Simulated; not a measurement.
**SiO₂ (C2) at 2 levels of theory**

One geometry, relaxed with PBE; plane waves with PAW potentials, scalar-relativistic. No spin polarisation. Gaps are the least over mesh and band path; pressure is positive in compression.

```
Si O
1.0
     2.00423   -2.00439    0.01307
     2.00423    2.00439    0.01307
    -0.07397    0.00000    5.02882
Si O
1 2
Direct
  0.00005 0.99995 0.50000
  0.00179 0.50169 0.67069
  0.49831 0.99821 0.32931
```

```
level  cutoff (eV)  k mesh  gap (eV)  pressure (GPa)
  PBE          420   8×8×6      5.07             0.0
```

Task: What comes out on the same cell with LDA?

Result:
| level | cutoff (eV) | k mesh | gap (eV) | pressure (GPa) |
| --- | --- | --- | --- | --- |
| LDA | 420 | 8×8×6 | 4.92 | -6.8 |

The cell holds layers, chains or molecules and no dispersion correction was added, so their binding is poorly described.

Another cell of SiO2 relaxed alike, in Cc, lies 251 meV/atom lower, so this cell isn't the stable form at this level.

The structure comes from a generated guess; another structure or a mixture of phases may lie lower.

Wall-clock times, where recorded: PBE single point (3 atoms), 42 s; LDA single point (3 atoms), 43 s; PBE cell relaxation (2 runs, 3 to 12 atoms), 50 to 88 s each. They ran on one thread of Intel Xeon Platinum 8488C (Sapphire Rapids). This isn't a like-for-like benchmark. The hosts were shared with other jobs. The program was a development build.
